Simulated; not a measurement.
Computed with an electronic-structure code, DFT PBE, scalar-relativistic, plane waves, PAW. Settings: cutoff 420 eV, Γ-centred meshes spaced at most about 0.3 Å⁻¹, and about 0.25 Å⁻¹ or finer for metals (2π included), Gaussian smearing. No spin polarisation.

Each guess is relaxed in cell and atoms at zero pressure, on a coarse mesh first where it starts far from rest and then on a converged one. The steps can't lower the symmetry of the start, but it can rise. Energies are static (0 K, no zero-point motion).

Two unrelaxed guesses for Ti₃Al₂N₅:

A. (collinear spin from parallel moments)

Space group I4/mmm (No. 139). a = 3.286 Å, b = 3.286 Å, c = 23.236 Å, α = 90.00°, β = 90.00°, γ = 90.00°
```
atom  site  symmetry       x       y       z
  Ti    4e       4mm  0.5000  0.5000  0.2000
  Ti    2b     4/mmm  0.5000  0.5000  0.0000
  Al    4e       4mm  0.5000  0.5000  0.4000
   N    4e       4mm  0.5000  0.5000  0.3000
   N    4e       4mm  0.0000  0.0000  0.4000
   N    2a     4/mmm  0.0000  0.0000  0.0000
```

B. (collinear spin from parallel moments)

Space group I4/mmm (No. 139). a = 3.286 Å, b = 3.286 Å, c = 23.236 Å, α = 90.00°, β = 90.00°, γ = 90.00°
```csv
atom,site,symmetry,x,y,z
Ti,4e,4mm,0.0000,0.0000,0.4000
Ti,2a,4/mmm,0.0000,0.0000,0.0000
Al,4e,4mm,0.5000,0.5000,0.3000
N,4e,4mm,0.5000,0.5000,0.4000
N,2b,4/mmm,0.5000,0.5000,0.0000
N,4e,4mm,0.5000,0.5000,0.2000
```

Question: Where do they end, and which end is lower?

Answer: B ends lower, by 62 meV/atom. A: I4/mmm at 12.5 Å³/atom → I4/mmm at 9.2 Å³/atom; B: I4/mmm at 12.5 Å³/atom → I4/mmm at 9.2 Å³/atom. Counting N atoms around Al and Ti (those within 1.25 times the shortest such distance or 1.15 times the sum of covalent radii, 1.27 where that leaves under three), the end of A and the end of B both have Ti 6, Al 6. End of A. Conventional cell: a = 2.943 Å, c = 21.306 Å. Around Ti on a site of symmetry 4mm lie 6 N at 2.09–2.23 Å, 8 Ti at 2.88–2.94 Å and 4 Al at 3.02 Å; Al has 6 N at 2.00–2.14 Å, 4 Al at 2.94 Å and 8 Ti at 2.99–3.02 Å; around N on a site of symmetry 4mm lie 1 Al at 2.00 Å and 5 Ti at 2.09–2.17 Å; 3 more sites not described. End of B. Conventional cell: a = 2.960 Å, c = 20.982 Å. Around Ti on a site of symmetry 4mm lie 6 N at 2.06–2.19 Å, 8 Ti at 2.93–2.96 Å and 4 Al at 3.03 Å; around Al lie 6 N at 2.00–2.09 Å, 8 Al at 2.90–2.96 Å and 4 Ti at 3.03 Å; N on a site of symmetry 4mm has 1 Al at 2.04 Å and 5 Ti at 2.10–2.20 Å; 3 more sites not described.

Ends held by symmetry can be saddle points.
